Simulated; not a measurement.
# VAs (zincblende): equation of state

An exercise on one series of results from a longer session: the logs are not shown, and one member is left open.

Method: DFT PBE, scalar-relativistic, plane waves, PAW.

1 further run of the same task is left out (it didn't finish). Runs told in other sessions of the task aren't counted.

## The structure to begin with

Symmetry: F-43m, No. 216, cubic system. Conventional cell: a = 5.678 Å, b = 5.678 Å, c = 5.678 Å, α = 90.00°, β = 90.00°, γ = 90.00°. V (site symmetry -43m) is surrounded by 4 As at 2.46 Å. As (site symmetry -43m) is surrounded by 4 V at 2.46 Å.

Structure file:

```cif
data_structure
_symmetry_space_group_name_H-M 'P 1'
_symmetry_Int_Tables_number 1
_cell_length_a 4.0151
_cell_length_b 4.0151
_cell_length_c 4.0151
_cell_angle_alpha 60.000
_cell_angle_beta 60.000
_cell_angle_gamma 60.000
_cell_volume 45.77
loop_
_atom_site_label
_atom_site_type_symbol
_atom_site_fract_x
_atom_site_fract_y
_atom_site_fract_z
_atom_site_occupancy
V1 V 0.00000 0.00000 0.00000 1
As1 As 0.25000 0.25000 0.25000 1
```

This cell comes from an earlier session at PBE: 22.885 Å³/atom at 0.01 GPa, on a 12×12×12 mesh.

Volume factors to run: 0.980, 1.020, 0.960, 1.040, 1.070, 1.100, 0.945.

Set-up of the first run:

File input.yaml:

```yaml
crystal:
  lattice:
    - [0.0, 2.8200796151, 2.8200796151]
    - [2.8200796151, 0.0, 2.8200796151]
    - [2.8200796151, 2.8200796151, 0.0]
  atoms:
    - { symbol: V, position: [0.0, 0.0, 0.0], spin: 1.98 }
    - { symbol: As, position: [0.25, 0.25, 0.25] }
basis:
  ecutwfc: 420
  ecutrho_ratio: 4
kpoints:
  mp_grid: { grid: [12, 12, 12] }
hamiltonian:
  xc: pbe
scf:
  occupations: { method: gaussian, width: 0.05 }
output:
  forces: true
  stress: true
  eigenvalues: true
  populations: true
magnetization:
  spin_polarized: true
```

Launch:

```bash
> dft run input.yaml --threads 2 --pin off --max-ram 2662MiB --backend cpu --events-out ev --progress --plain --runs-dir out
```

Steps of the session up to this table: At 0.980 of the relaxed volume; Scaling the volume by 1.020; At 0.960 of the relaxed volume; Volume × 1.040; Scaling the volume by 1.070; Scaling the volume by 1.100; Scaling the volume by 0.945.

One table of the session follows, with a row left open; its other results are not shown here.

It belongs to the step «Energy and pressure against volume». 

```
volume (Å³/atom)  energy (meV/atom)  pressure (GPa)  gap (eV)  moment of atom 1 (μB)
          21.627              17.44            4.67      0.09                   1.75
          21.970               8.97            3.26      0.09                   1.77
          22.428               2.17            1.55      0.08                   1.78
          22.885               0.00            0.01      0.08                   1.80
          23.343                  ?               ?         ?                      ?
          23.801               7.77           -2.62      0.07                   1.84
          24.487              22.63           -4.26      0.07                   1.87
          25.174              43.94           -5.64      0.06                   1.89
```

**Question.** Estimate the row for volume (Å³/atom) = 23.343.

Worked estimate for «energy (meV/atom)». A straight line through the neighbours (22.885, 0.00) and (23.801, 7.77) gives 0.00 + (7.77 − 0.00) × (23.343 − 22.885) / (23.801 − 22.885) = 3.88; a parabola fitted to 4 rows on both sides gives 2.08.

The run gave: energy (meV/atom): 2.01; pressure (GPa): -1.38; gap (eV): 0.08; moment of atom 1 (μB): 1.82. In «energy (meV/atom)» the line misses by +1.87 and the parabola by +0.07.

To keep in mind: Warnings in the runs' records: stability check not made.

Time and hardware: 8 of the runs behind this (inputs of 2 atoms) took 7.8 to 29 s of wall time each (median 8.3 s), on 2 threads of Arm Neoverse V2. The hosts were shared, and the program was a development build.
